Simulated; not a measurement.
**Relaxing NaTe**

Level of theory: DFT PBE, scalar-relativistic, plane waves, PAW. Cutoff 420 eV, Γ-centred k mesh, Gaussian smearing, no spin polarisation in the final step.

The start puts NaTe on the caesium chloride structure type (Pm-3m, No. 221), with Na in place of Cs, Te in place of Cl, at a guessed volume.

```yaml
crystal:
  lattice:
    - [3.80406, 0.00000, 0.00000]
    - [0.00000, 3.80406, 0.00000]
    - [0.00000, 0.00000, 3.80406]
  atoms:
    - { symbol: Na, position: [0.00000, 0.00000, 0.00000] }
    - { symbol: Te, position: [0.50000, 0.50000, 0.50000] }
```

Steps on the 14×14×14 mesh (2 atoms). 4 of 4 steps are shown, and the free energy counts from the last. Trial steps that were taken back and renewals of the plane-wave basis can be among the rows.

| step | ΔF (meV/atom) | V (Å³/atom) | P (GPa) |
| --- | --- | --- | --- |
| 1 | 2.0 | 27.52 | 0.83 |
| 2 | 0.3 | 28.06 | 0.26 |
| 3 | 0.1 | 28.33 | 0.01 |
| 4 | 0.0 | 28.33 | 0.01 |

A final relaxation ran on a 14×14×14 mesh. The relaxed crystal, Pm-3m (No. 221):

Space group Pm-3m (No. 221). a = 3.841 Å, b = 3.841 Å, c = 3.841 Å, α = 90.00°, β = 90.00°, γ = 90.00°
```csv
atom,site,symmetry,x,y,z
Na,1a,m-3m,0.0000,0.0000,0.0000
Te,1b,m-3m,0.5000,0.5000,0.5000
```

| Quantity | Value |
| --- | --- |
| Volume per atom | 28.33 Å³ |
| Density | 4.41 g/cm³ |
| Energy over the elements | -0.53 eV/atom |
| Gap on the 14×14×14 mesh | 0 eV (a metal) |

The zero of energy is the elements' standard structures at the same level; no fitted shifts are applied.

The final run used a 14×14×14 mesh on its 2-atom cell and 0.10 eV smearing. The k mesh leaves about 4 meV/atom of noise in metals. Spin–orbit coupling is left out.

A structure relaxed within its symmetry needn't be a true minimum.

Cost: 2 runs of about 0.48 core-minutes in all, on Arm Neoverse V1 (shared hosts).